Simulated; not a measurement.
These are results of DFT PBE, scalar-relativistic, plane waves, PAW, not measurements. The screen uses 420 eV, coarse Γ-centred meshes (up to 0.6 Å⁻¹ on the start cell), Gaussian smearing of 0.2 eV, tolerances of 0.08 eV/Å and 0.8 GPa and 16 steps at most, with the symmetry of each start kept. No spin polarisation. Energies are free energies per atom, good to about 0.1 eV/atom between metallic cells, end volumes are rough, and groups of ends are read at 0.1 Å.

Two unrelaxed guesses for Cd3TePb4:

A.

```cif
data_structure
_symmetry_space_group_name_H-M 'P6/mmm'
_symmetry_Int_Tables_number 191
_cell_length_a 6.2614
_cell_length_b 6.2614
_cell_length_c 8.2358
_cell_angle_alpha 90.000
_cell_angle_beta 90.000
_cell_angle_gamma 120.000
_cell_volume 279.63
loop_
_atom_site_label
_atom_site_type_symbol
_atom_site_symmetry_multiplicity
_atom_site_Wyckoff_symbol
_atom_site_fract_x
_atom_site_fract_y
_atom_site_fract_z
_atom_site_occupancy
Cd1 Cd 3 g 0.50000 0.00000 0.50000 1
Te1 Te 1 b 0.00000 0.00000 0.50000 1
Pb1 Pb 4 h 0.33333 0.66667 0.74352 1
```

B.

```cif
data_structure
_symmetry_space_group_name_H-M 'F-43m'
_symmetry_Int_Tables_number 216
_cell_length_a 10.2358
_cell_length_b 10.2358
_cell_length_c 10.2358
_cell_angle_alpha 90.000
_cell_angle_beta 90.000
_cell_angle_gamma 90.000
_cell_volume 1072.43
loop_
_atom_site_label
_atom_site_type_symbol
_atom_site_symmetry_multiplicity
_atom_site_Wyckoff_symbol
_atom_site_fract_x
_atom_site_fract_y
_atom_site_fract_z
_atom_site_occupancy
Cd1 Cd 4 a 0.00000 0.00000 0.00000 1
Cd2 Cd 4 b 0.50000 0.00000 0.00000 1
Cd3 Cd 4 c 0.25000 0.25000 0.25000 1
Te1 Te 4 d 0.25000 0.25000 0.75000 1
Pb1 Pb 16 e 0.36256 0.13744 0.86256 1
```

Task: Compare their energies before and after the relaxation.

Result: As given, A is lower by 4.69 eV/atom. Relaxed, A is lower by 0.76 eV/atom, so the order holds. A goes from P6/mmm at 35.0 Å³/atom to P6/mmm at 35.1 Å³/atom and gains 0.50 eV/atom. B goes from F-43m at 33.5 Å³/atom to F-43m at 76.9 Å³/atom and gains 4.43 eV/atom. The closest pair in A goes from Cd–Pb at 2.70 Å to Cd–Te and Cd–Cd at 3.08 Å. The closest pair in B goes from Te–Pb at 2.00 Å to Cd–Pb at 2.82 Å. At the end: counting Cd or Pb atoms around Te (for each partner element, those within 1.25 times its shortest distance or 1.15 times the sum of covalent radii, where it is the nearest in units of that sum or under 1.3), A has Te 6 and B has Te 4.

Spin–orbit coupling, which can matter for Pb and Te, is left out.

Cost: of two of the runs behind this (PBE cell relaxation; inputs of 8 atoms), the shorter took 89 s of wall time and the longer 3.5 min, on one thread of Intel Xeon at 2.7 GHz. Launch command: `dft run input.yaml --threads 1 --pin off --max-ram 2560MiB --backend cpu --events-out ev --progress --plain --runs-dir out`. The hosts were shared, and the program was a development build.
